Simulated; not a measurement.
The elements of this relaxed trial crystal are hidden behind letters.

```
lattice vectors (Å)
   4.1454    0.0000    0.0000
  -2.0727    3.5900    0.0000
   0.0000    0.0000   10.6171
fractional positions
X 0.0000 0.0000 0.3529
X 0.0000 0.0000 0.6471
X 0.0000 0.0000 0.0000
Z 0.3333 0.6667 0.2126
Z 0.6667 0.3333 0.7874
```

These are results of an electronic-structure code, DFT PBE, scalar-relativistic, plane waves, PAW, not measurements. Settings of the last relaxation (5-atom cell): 420 eV, 12×12×4 k points, Gaussian smearing of 0.10 eV, no spin polarisation.

| Property | Result |
| --- | --- |
| Space group | P-3m1 (No. 164) |
| Conventional cell | a = 4.145 Å, c = 10.617 Å |
| Volume per atom | 31.60 Å³ |
| Density | 5.28 g/cm³ |
| Energy over the elements | −0.31 eV/atom |
| Gap on the 12×12×4 mesh of the 5-atom cell | 0 eV (a metal) |

Energies are uncorrected and count from the elements' standard states at the same level.

Q: X is a p-block element of period 5 and Z is a p-block element of period 4. Which elements are they?

A: X = In, Z = Se, so the formula is In3Se2. Density times volume gives a mean mass of 5.28 × 31.60/1.6605 = 100.5 u per atom, and this set has 100.5 u. Among the elements that the hints allow, noble gases aside, only these give it. In on a site of symmetry 3m has 3 Se at 2.82 Å, 1 In at 3.12 Å and 1 In at 3.75 Å; In on a site of symmetry -3m is surrounded by 6 Se at 3.29 Å, 2 In at 3.75 Å and 6 In at 4.15 Å; Se has 3 In at 2.82 Å and 3 In at 3.29 Å.

An odd number of electrons in the primitive cell allows no gap without spin; a larger cell or a magnetic state could open one. Symmetry constrained the relaxation, so the result can be a saddle point. Another cell of the same search, in R-3m, lies 80 meV/atom lower, so this cell isn't the stable form at this level.

Run times: 3 of the runs behind this (PBE cell relaxation; inputs of 5 atoms) took 38 s to 9.4 min of wall time each, on one thread of Arm Neoverse V1. Launch command: `dft run input.yaml --threads 1 --pin off --max-ram 2560MiB --backend cpu --events-out ev --progress --plain --runs-dir out`. The hosts were shared with other jobs. The program was a development build.
